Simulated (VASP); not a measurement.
The system is HfIn2Se5.

```
CELL_PARAMETERS angstrom
5.14016 0.00000 0.00000
0.00000 5.14016 0.00000
0.00000 0.00000 7.13529
ATOMIC_POSITIONS crystal
Hf 0.50000 0.50000 0.50000
In 0.50000 0.50000 0.00000
In 0.00000 0.00000 0.50000
Se 0.50000 0.00000 0.25000
Se 0.00000 0.50000 0.25000
Se 0.50000 0.00000 0.75000
Se 0.00000 0.50000 0.75000
Se 0.00000 0.00000 0.00000
```

The cell was built by a generator and needn't be a form met in nature.

| Quantity | Value |
| --- | --- |
| Program | VASP 6.6.1 |
| Task | relaxation of cell and atoms |
| Functional | PBE |
| Potentials or basis | VASP PAW PBE potentials, release 64 (Hf_pv, In_d, Se) |
| Cutoff | 520 eV |
| k mesh | 3 × 3 × 2 |
| Occupations | gaussian, width 0.15 eV |
| Spin | no spin polarisation |

At the start: pressure -4.9 GPa; volume 23.57 Å³/atom.

Q: How do energy, volume and symmetry change on relaxing?

A: Over 14 steps the energy falls by 123.3 meV/atom and the volume is 22.55 Å³/atom (-4.3 %); space group P4/mmm (No. 123, to 0.05 Å).

Step by step:
```csv
step,energy change (eV),largest force (eV/Å),pressure (GPa),volume (Å³)
1,0.0000,1.2145,-4.90,188.52
2,-0.5100,0.8795,1.77,169.54
3,-0.5107,0.8687,1.67,169.15
4,-0.6981,0.5029,1.46,170.95
5,-0.8561,0.1225,1.34,173.74
6,-0.8269,0.8059,2.26,179.25
7,-0.9151,0.1579,1.60,175.90
8,-0.9642,0.1986,-1.97,185.46
9,-0.9772,0.0894,-1.01,182.28
10,-0.9760,0.0535,-0.51,181.42
11,-0.9766,0.0635,-0.44,181.67
12,-0.9770,0.0750,-0.52,181.98
13,-0.9771,0.0789,-0.53,182.13
14,-0.9865,0.0698,0.14,180.43
```

Final structure:
```
Hf In Se
1.0
     4.88472    0.00000    0.00000
     0.00000    4.88472    0.00000
     0.00000    0.00000    7.56178
Hf In Se
1 2 5
Direct
  0.50000 0.50000 0.50000
  0.50000 0.50000 0.00000
  0.00000 0.00000 0.50000
  0.50000 0.00000 0.28984
  0.00000 0.50000 0.28984
  0.50000 0.00000 0.71016
  0.00000 0.50000 0.71016
  0.00000 0.00000 0.00000
```

Caveat: the k mesh is coarse (spacing up to 0.44 Å⁻¹), so the values aren't converged.

Cost: the PBE cell relaxation behind this (8 atoms in its input) took 5 min of wall time on one MPI rank of Intel Xeon Platinum 8259CL (Skylake/Cascade Lake). The command was `mpirun -np 1 vasp_std > vasp.out`. The host was shared with other jobs.
